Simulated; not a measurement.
**What a trial cell of HfSi relaxes into**

Level of theory: DFT PBE, scalar-relativistic, plane waves, PAW. Cutoff 420 eV, Γ-centred k mesh, Gaussian smearing, no spin polarisation in the final step.

The start puts HfSi on the cinnabar structure type (P3_221, No. 154), with Hf in place of Hg, Si in place of S, at a guessed volume.

```
Hf Si
1.0
     3.73014    0.00000    0.00000
    -1.86507    3.23040    0.00000
     0.00000    0.00000    8.54557
Hf Si
3 3
Direct
  0.71980 0.00000 0.66667
  0.00000 0.71980 0.33333
  0.28020 0.28020 0.00000
  0.48890 0.00000 0.16667
  0.00000 0.48890 0.83333
  0.51110 0.51110 0.50000
```

Cell and atoms relax at zero pressure; the relaxation can't lower the symmetry of the start. After a coarse first stage the cell is made exact in the group found at 0.06 Å.

The zero of energy is the elements' standard structures at the same level; no fitted shifts are applied.

Q: Which crystal results?

A: It ends in Fm-3m (No. 225). The result has the rock salt structure. Conventional cell: a = 5.355 Å. Hf has 6 Si at 2.68 Å; Si has 6 Hf at 2.68 Å.

```xyz
2
Lattice="0.0000 2.6775 2.6775 2.6775 0.0000 2.6775 2.6775 2.6775 0.0000" Properties=species:S:1:pos:R:3 pbc="T T T"
Hf    0.0000    0.0000    0.0000
Si    2.6775    2.6775    2.6775
```

Q: What are its volume, energy, density and gap?

A: The volume per atom is 19.19 Å³, the density is 8.94 g/cm³ and the energy over the elements is -0.56 eV/atom. The gap on the 18×18×18 mesh is 0 eV (a metal).

The final run used a 18×18×18 mesh on its 2-atom cell and 0.10 eV smearing. The k mesh leaves about 4 meV/atom of noise in metals. Spin–orbit coupling is left out. Symmetry constrained the relaxation, so the result can be a saddle point.

Cost: 3 runs of about 3.2 core-minutes in all, on Arm Neoverse V1 (shared hosts).